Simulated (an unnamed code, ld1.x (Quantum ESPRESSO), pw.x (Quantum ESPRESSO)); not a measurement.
## From atom to crystal: TM potential for Pd (Z = 46)

Pd, norm-conserving Troullier–Martins (Kleinman–Bylander form), made with ld1.x (Quantum ESPRESSO) 7.5 (PBE, scalar-relativistic). Core [Kr], reference 4d10 5s0 5p0. Waves: 5p (bound, empty): rc 3.65 bohr; 4d (bound): rc 1.25 bohr; 5s (bound, empty): rc 1.90 bohr. Local part: the s channel. Core correction: none.

Atomic tests: cutoffs needed: 70 Ry and 90 Ry (the cutoffs (Ry, on a coarse ladder) from which the occupation-weighted sum of valence levels, in a spherical-Bessel basis at the reference potential, stays within 10 and 1 mRy of its value at 400 Ry); ghost test: no extra level below or beside the all-electron valence levels (p, d, s, f tested) (spherical-Bessel basis up to 400 Ry, 20 bohr box); largest excitation error: -2024 meV (all-electron minus pseudo) for 4d6 5s0 5p0, out of 7 test configurations.

Crystal test: diamond Pd in pw.x 7.5, no spin, 8³ k-points, Fermi–Dirac smearing 0.01 Ry, cutoffs 110/440 Ry. The reference is all-electron LAPW (unnamed code) with the same functional, mesh and smearing; V0 and B0 come from Birch–Murnaghan fits to the pressures at five volumes. Errors are pseudo minus all-electron; Δ is the rms difference of the E(V) curves that follow from these fits, minima aligned, over ±6 % about the mean V0. Mesh and smearing are coarse, so the numbers serve the comparison and aren't converged zero-temperature values; the lattice is a test structure that the element need not adopt.

```
V (Å³/atom)  P all-electron (GPa)  P pseudo (GPa)
     23.270                  4.07            7.93
     23.883                  1.95            5.39
     24.495                  0.14            3.22
     25.107                 -1.41            1.36
     25.720                 -2.72           -0.23
```

All-electron: a0 = 5.812 Å (V0 = 24.55 Å³/atom), B0 = 66.1 GPa.

Pseudopotential: mean pressure error (GPa): +3.13; a0 (Å): 5.896; a0 error (%): +1.44; B0 error (%): -4.4; Δ (meV/atom): 15.4. The largest radius (3.65 bohr) exceeds half the bond length (2.38 bohr), so the spheres overlap, which is one possible source of error among others. This is a poor potential for the solid.

Q: At the middle volume, how do free energy and pressure move when the wave cutoff is lowered (ecutrho kept at four times it)?

A:

| cutoff (Ry) | shift of F (meV/atom) | shift of P (GPa) |
| --- | --- | --- |
| 50 | +1968.8 | -59.81 |
| 66 | +173.9 | -8.35 |
| 88 | +2.3 | -0.10 |

The run at the middle volume (29 k-points, 9 iterations) took about 62 s on one core of a shared host (Neoverse-V1, 32 threads, 247 GiB, load 23).
